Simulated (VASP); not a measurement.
Runs of VASP 6.6.1 on Te2W. The cell holds a sheet with vacuum, 3 atoms: a = 3.520 Å, b = 3.520 Å, c = 19.640 Å, α = 90.00°, β = 90.00°, γ = 120.00°. The cell was built by a generator and needn't be a form met in nature.

| task | level | spin | cell | k mesh | cutoff (eV) | dipole correction | grid for exact exchange (PRECFOCK) | exchange at q = 0 | screening parameter | gap on the mesh (eV) | largest force (eV/Å) |
| --- | --- | --- | --- | --- | --- | --- | --- | --- | --- | --- | --- |
| relaxation of cell and atoms | PBEsol+D3(BJ) | off | relaxed | 12 × 12 × 1 | 600 | no | - | - | - | 1.31 | - |
| work function | PBEsol | off | P-6m2, 67.5 Å³/atom | 12 × 12 × 1 | 520 | yes | - | - | - | 1.31 | (b) |
| work function | PBE0 | off | P-6m2, 67.5 Å³/atom | 6 × 6 × 1 | 520 | yes | Fast | default | - | (a) | 0.11 |
| work function | PBEsol | non-collinear, zero start, SOC | P-6m2, 67.5 Å³/atom | 12 × 12 × 1 | 520 | yes | - | - | - | - | 0.13 |
| work function | HSE06 | off | P-6m2, 67.5 Å³/atom | 6 × 6 × 1 | 520 | yes | Fast | - | 0.2 1/A | 1.76 | 0.12 |

Alike in all rows: potentials or basis VASP PAW PBE potentials, release 64 (Te, W_sv); smearing gaussian 0.03 eV.

Task: Fill in the values left out.

Result: (a) 2.42; (b) 0.09.

Caveats: the PAW data sets were made with another functional, which shifts forces and pressure a little; spin-orbit coupling is left out, which moves the levels of the heavy elements (some runs).

A k mesh can miss the band edges, and rows without SOC leave out spin-orbit coupling on Te, W.

Time and hardware: 5 timed runs behind this needed 42 s to 5 min of wall time each (median 3.1 min), on 4 MPI ranks of Intel Xeon Platinum 8259CL (Skylake/Cascade Lake). Among them: PBEsol+D3(BJ) cell relaxation, 3.1 min. Launch command of the longest: `mpirun -np 4 vasp_ncl > vasp.out`. The hosts were shared, so the times are rough.
